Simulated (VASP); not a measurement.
# ZrSe₂: self-consistent run

ZrSe₂, sheet, 3 atoms in the cell. PBE; PAW potentials Se, Zr_sv (PBE set).

The cell is changed on purpose: last atom moved by 0.04 Å along z.

What the run is for: forces.

## Input

INCAR:
```
SYSTEM = ZrSe2
GGA = PE
LDIPOL = .True.
IDIPOL = 3
DIPOL = 0.5 0.5 0.499
ISMEAR = 0
SIGMA = 0.03
LWAVE = .False.
LCHARG = .False.
ISIF = 0
PREC = Accurate
LASPH = .True.
LREAL = .False.
ALGO = Normal
EDIFF = 1E-8
NELM = 120
GGA_COMPAT = .False.
ENCUT = 510
EFERMI = MIDGAP
NELMDL = -8
NBANDS = 34
ADDGRID = .False.
```

KPOINTS:
```
Automatic mesh
0
Gamma
  13 13 1
  0 0 0
```

POSCAR:
```
ZrSe2
1.0
    3.7980000000      0.0000000000      0.0000000000
   -1.8990000000     -3.2891644836      0.0000000000
    0.0000000000      0.0000000000    -19.0960000000
Se Zr
2 1
Direct
    0.0000000000      1.0000000000      0.4189359000
    0.3333333300      0.6666666700      0.5810641000
    0.6666666700      0.3333333300      0.4979053200
```

Commands:
```
cat potpaw_PBE.64/Se/POTCAR potpaw_PBE.64/Zr_sv/POTCAR > POTCAR
mpirun -np 1 vasp_std > vasp.out
```

## Result

- Gap on the mesh (eV): 0.591
- Fermi level (eV): -2.168

Levels at the zone centre (eV from the valence top there):

| 1 | 2 | 3 |
|---|---|---|
| 0.000 | 0.000 | 1.126 |

The largest force is 0.635 eV/A.

Limits: The sheet's bonds weren't relaxed.

VASP 6.6.1 took 137 s on 1 core (AMD EPYC 9R45 (Zen 5)), a shared host.
